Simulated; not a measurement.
**What a trial cell of HgPd relaxes into**

Computed with DFT PBE, scalar-relativistic, plane waves, PAW. Cutoff 420 eV, Γ-centred k mesh, Gaussian smearing, no spin polarisation in the final step.

HgPd was placed on the NaTl (B32) structure type (Fd-3m, No. 227), with Hg in place of Na, Pd in place of Tl, at a guessed volume.

```xyz
4
Lattice="0.0000 3.3953 3.3953 3.3953 0.0000 3.3953 3.3953 3.3953 0.0000" Properties=species:S:1:pos:R:3 pbc="T T T"
Hg    3.3953    3.3953    3.3953
Hg    5.0929    5.0929    5.0929
Pd    0.0000    0.0000    0.0000
Pd    1.6976    1.6976    1.6976
```

Cell and atoms relax at zero pressure; the relaxation can't lower the symmetry of the start. After a coarse first stage the cell is made exact in the group found at 0.06 Å.

Formation energies are uncorrected and refer to the elements' standard structures at the same level.

(1) What does it relax into?

(2) What are its volume, energy, density and gap?

Answers

(1) It keeps Fd-3m (No. 227). The result has the NaTl (B32) structure. Conventional cell: a = 6.620 Å. Around Hg lie 4 Hg at 2.87 Å, 4 Pd at 2.87 Å and 6 Pd at 3.31 Å; Pd has 4 Hg at 2.87 Å, 4 Pd at 2.87 Å and 6 Hg at 3.31 Å.

```
Hg Pd
1.0
     0.00000    3.30992    3.30992
     3.30992    0.00000    3.30992
     3.30992    3.30992    0.00000
Hg Pd
2 2
Direct
  0.50000 0.50000 0.50000
  0.75000 0.75000 0.75000
  0.00000 0.00000 0.00000
  0.25000 0.25000 0.25000
```

(2) The volume per atom is 18.13 Å³. The density is 14.06 g/cm³, the energy over the elements is -0.04 eV/atom and the gap on the 12×12×12 mesh is 0 eV (a metal).

The final run used a 12×12×12 mesh on its 4-atom cell and 0.10 eV smearing. For metals, differences of a few meV/atom aren't resolved. Spin–orbit coupling is left out. A structure relaxed within its symmetry needn't be a true minimum.

Cost: 3 runs of about 1 core-minutes in all, on Arm Neoverse V2 (shared hosts).